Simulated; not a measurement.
## Phases of HfSi at 27 GPa

Structure types of HfSi are relaxed in primitive cells with their symmetry kept at 27 GPa, on PAW files; LAPW relaxes the small cells further and takes the PAW cell for the others (marked *). The enthalpy is E + pV at zero temperature, without zero-point motion. Only the types listed were tried, and differences under about 5 meV/atom are mesh noise. The real phase may be another.

All numbers are PBE results (scalar-relativistic) from the program, with Fermi–Dirac smearing of 0.05 eV, no spin polarisation. Methods: LAPW: all electrons, basis error target 0.5 meV/atom; PAW: frozen-core files, cutoff 420 eV.

k meshes: rocksalt 13×13×13, CsCl 13×13×13, zincblende 12×12×12, wurtzite 9×9×5, anti NiAs 10×10×6.

Spin–orbit coupling is left out, which matters for the heavy atoms.

Question: Which type is lowest in enthalpy, and by how much?

Answer: anti NiAs, 127 meV/atom below rocksalt. The whole table:

| start type | ends as | a, b, c (Å) | V (Å³/atom) | H − H(lowest), LAPW (meV/atom) | same, PAW |
| --- | --- | --- | --- | --- | --- |
| rocksalt | rocksalt, Fm-3m | 5.061, 5.061, 5.061 | 16.21 | 127.0 | 127.3 |
| CsCl | CsCl, Pm-3m | 3.118, 3.118, 3.118 | 15.16 | 240.8 | 239.3 |
| zincblende | zincblende, F-43m | 5.535, 5.535, 5.535 | 21.19 | 2275.4 | 2277.3 |
| wurtzite* | flat h-MgO, P6_3/mmc | 4.255, 4.255, 4.958 | 19.43 | 1181.1 | 1182.2 |
| anti NiAs* | anti NiAs, P6_3/mmc | 3.830, 3.830, 5.079 | 16.13 | 0.0 | 0.0 |

Question: Split the lead of anti NiAs over rocksalt into energy and pV.

Answer: For rocksalt less anti NiAs: ΔE = +114.3 meV/atom, and p·ΔV = 27 GPa × +0.0750 Å³ × 6.242 meV/(GPa·Å³) = +12.6 meV/atom, together 126.9 meV/atom. anti NiAs wins on both counts.

Timing: 10 timed runs behind this (inputs of 2 to 4 atoms) took 11 s to 2.8 min of wall time each (median 56 s), on one thread of Arm Neoverse V2. Launch command: `dft run input.yaml --threads 1 --pin off --max-ram 3584MiB --backend cpu --events-out ev --progress --plain --runs-dir out`. The hosts were shared with other jobs. The program was a development build.
